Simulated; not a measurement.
Theory: DFT PBE, scalar-relativistic, plane waves, PAW. All cells share a 420 eV cutoff and Γ-centred k meshes spaced at most about 0.3 Å⁻¹ (about 0.25 or finer for metals, 2π included). No spin polarisation in the final relaxations.

These are static total energies at zero pressure. All come from trial cells, and lower structures may exist.

Question: Which of these relaxed structures of HfCl4F is the lowest in energy?
1.

Space group P4/mmm (No. 123). a = 4.245 Å, b = 4.245 Å, c = 7.551 Å, α = 90.00°, β = 90.00°, γ = 90.00°
| atom | site | symmetry | x | y | z |
| --- | --- | --- | --- | --- | --- |
| Hf | 1d | 4/mmm | 0.5000 | 0.5000 | 0.5000 |
| Cl | 2g | 4mm | 0.0000 | 0.0000 | 0.6802 |
| Cl | 2h | 4mm | 0.5000 | 0.5000 | 0.1966 |
| F | 1a | 4/mmm | 0.0000 | 0.0000 | 0.0000 |

2.

Space group P-6m2 (No. 187). a = 3.315 Å, b = 3.315 Å, c = 13.154 Å, α = 90.00°, β = 90.00°, γ = 120.00°
```csv
atom,site,symmetry,x,y,z
Hf,1b,-6m2,0.0000,0.0000,0.5000
Cl,2i,3m.,0.6667,0.3333,0.1387
Cl,2h,3m.,0.3333,0.6667,0.3698
F,1a,-6m2,0.0000,0.0000,0.0000
```

3.

Space group P4/mmm (No. 123). a = 4.318 Å, b = 4.318 Å, c = 7.192 Å, α = 90.00°, β = 90.00°, γ = 90.00°
```tsv
atom	site	symmetry	x	y	z
Hf	1a	4/mmm	0.0000	0.0000	0.0000
Cl	4i	2mm.	0.5000	0.0000	0.7904
F	1d	4/mmm	0.5000	0.5000	0.5000
```

Answer: 3. It has space group P4/mmm (No. 123); the next, 1, with space group P4/mmm (No. 123), lies 0.54 eV/atom higher. Counting Cl or Hf atoms around F (for each partner element, those within 1.25 times its shortest distance or 1.15 times the sum of covalent radii, where it is the nearest in units of that sum or under 1.3; the shortest distance is added where it is long for a bond), the lowest has F 8 from 3.0 Å and the next has F 2 from 2.4 Å.

No dispersion correction is applied, so the spacing and binding between layers, chains or molecules are poorly described (P4/mmm at 22.4 Å³/atom, P-6m2), and this can change margins and order among such cells. These runs have no spin–orbit coupling, which can matter for Hf. In P4/mmm at 22.4 Å³/atom, P4/mmm at 22.7 Å³/atom, P-6m2 an odd number of electrons in the primitive cell allows no gap without spin; a larger cell or a magnetic state could open one. A magnetic state wasn't ruled out in cells without spin, among them P4/mmm at 22.4 Å³/atom, P-6m2. Cells relaxed within their symmetry can be saddle points. Some structure types and database cells were kept out of the candidates from the start, so a known form may be missing.

Timing: 3 of the runs behind this (PBE cell relaxation; inputs of 6 atoms) took 91 s to 2.3 min of wall time each, on one thread of Intel Xeon Platinum 8259CL (Skylake/Cascade Lake). Launch command: `dft run input.yaml --threads 1 --pin off --max-ram 2560MiB --backend cpu --events-out ev --progress --plain --runs-dir out`. The hosts were shared, so the times are rough. The program was a development build.
